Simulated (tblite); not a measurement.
## GeS: one setting at a time in tblite

Simulated with tblite 0.8.0. This is a test of settings. The cell was built from a prototype and was relaxed with r2SCAN in plane waves (unnamed code). It may be hypothetical. It is a single sheet, repeated along a and b, with vacuum along c. All runs are without spin polarisation.

In-plane lattice: a = 3.457 Å, b = 3.457 Å, γ = 120.0°; thickness between the outer nuclei 1.34 Å. Ge is surrounded by 3 S at 2.40 Å; S is surrounded by 3 Ge at 2.40 Å.

The base run uses GFN2-xTB on a cluster of 18 atoms.

```python
import json
from ase import Atoms
from ase.build import make_supercell
from ase.units import Bohr, GPa, Hartree
from tblite.interface import Calculator

atoms = Atoms(['Ge', 'S'],
              cell=[[3.457089, -0.0, -0.0], [-1.728544, 2.993926, 0.0], [-0.0, 0.0, 26.509299]],
              scaled_positions=[[0.333333, 0.666667, 0.284068], [0.666667, 0.333333, 0.334583]],
              pbc=True)
cluster = make_supercell(atoms, [[3, 0, 0], [0, 3, 0], [0, 0, 1]])
calc = Calculator('GFN2-xTB', cluster.numbers, cluster.positions / Bohr, lattice=cluster.cell[:] / Bohr, periodic=cluster.pbc)
calc.set('temperature', 0.02 / Hartree)
calc.set('max-iter', 150)
res = calc.singlepoint()
levels = res.get('orbital-energies') * Hartree
nv = round(res.get('orbital-occupations').sum() / 2)
cells = len(cluster) // len(atoms)
out = {'energy_per_cell': res.get('energy') * Hartree / cells, 'homo': levels[nv - 1], 'lumo': levels[nv],
       'stress': (-res.get('virial') * Hartree / cluster.get_volume() / GPa).tolist(), 'charges': res.get('charges')[:len(atoms)].tolist(), 'electrons': 2 * nv / cells}
json.dump(out, open('results.json', 'w'))
for key, value in out.items():
    print(key, value)
```

Command: `python run.py`. It took 0.99 s on 1 thread of Arm Neoverse V1, on a shared host, peak memory 0.093 GiB.

It converged with a gap of 2.69 eV. xTB was fitted to molecules, so gaps, charges and pressures of solids can be far off.

Each further run moved one setting: method (Hamiltonian); mixer-damping (damping of the charge mixer); charge (charge of the whole cluster); cluster (size of the cluster in conventional cells). Changes are from the base run, which isn't itself converged in every setting; energies of another Hamiltonian, functional, basis or charge aren't compared, and those at a high electronic temperature are mostly its entropy term.

```tsv
setting	how it ended	gap change (eV)	energy change (meV/atom)	pressure change (GPa)	time (s)
method = IPEA1-xTB	converged	-0.42	–	–	0.93
mixer-damping = 0.7	converged	0.00	0.0	–	0.97
mixer-damping = 0.1	converged	0.00	0.0	–	0.96
charge = -2.0 (poor on purpose)	converged	–	–	–	0.99
cluster = 1x1x1 (poor on purpose)	converged	1.45	3728.2	–	0.74
cluster = 4x4x1	converged	0.32	-36.7	–	1.3
```

mixer-damping = 0.7 changes nothing that matters here. mixer-damping = 0.1 changes nothing that matters here.

The runs are scalar-relativistic, without spin-orbit coupling.
